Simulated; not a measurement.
The cell below belongs to a search over invented structures; it isn't taken from experiment.

Input and command of a plane-wave DFT calculation:

```yaml
crystal:
  lattice:
    - [4.60157781, 0.0, 0.0]
    - [0.0, 4.60157781, 0.0]
    - [0.0, 0.0, 10.20579975]
  atoms:
    - { symbol: K, position: [0.5, 0.0, 0.34736633] }
    - { symbol: K, position: [0.0, 0.5, 0.65263367] }
    - { symbol: K, position: [0.5, 0.5, 0.0] }
    - { symbol: K, position: [0.0, 0.0, 0.0] }
    - { symbol: Zn, position: [0.5, 0.5, 0.5] }
    - { symbol: P, position: [0.5, 0.0, 0.74169487] }
    - { symbol: P, position: [0.0, 0.5, 0.25830513] }
basis:
  ecutwfc: 420
kpoints:
  mp_grid: { grid: [4, 4, 2] }
hamiltonian:
  xc: pbe
scf:
  occupations: { method: gaussian, width: 0.2 }
  lower_state_search: "off"
output:
  forces: true
  stress: true
  eigenvalues: true
relax:
  adjacent_minimum: "off"
  f_tol: 0.08
  max_steps: 16
  cell: { stress_tol: 0.8 }
```

```bash
dft run input.yaml --threads 1 --pin off --max-ram 2560MiB --backend cpu --events-out ev --progress --plain --runs-dir out
```

Processor: Arm Neoverse V2, 1 thread, on a host shared with other jobs.

Q: How long does it run, and how much memory does it take?

A: About 62 s, peak memory 0.42 GiB. It solves 36 bands at 12 k points (after reduction by symmetry) with about 3993 plane waves (on the last cell), in 57 SCF iterations over 8 ionic steps.
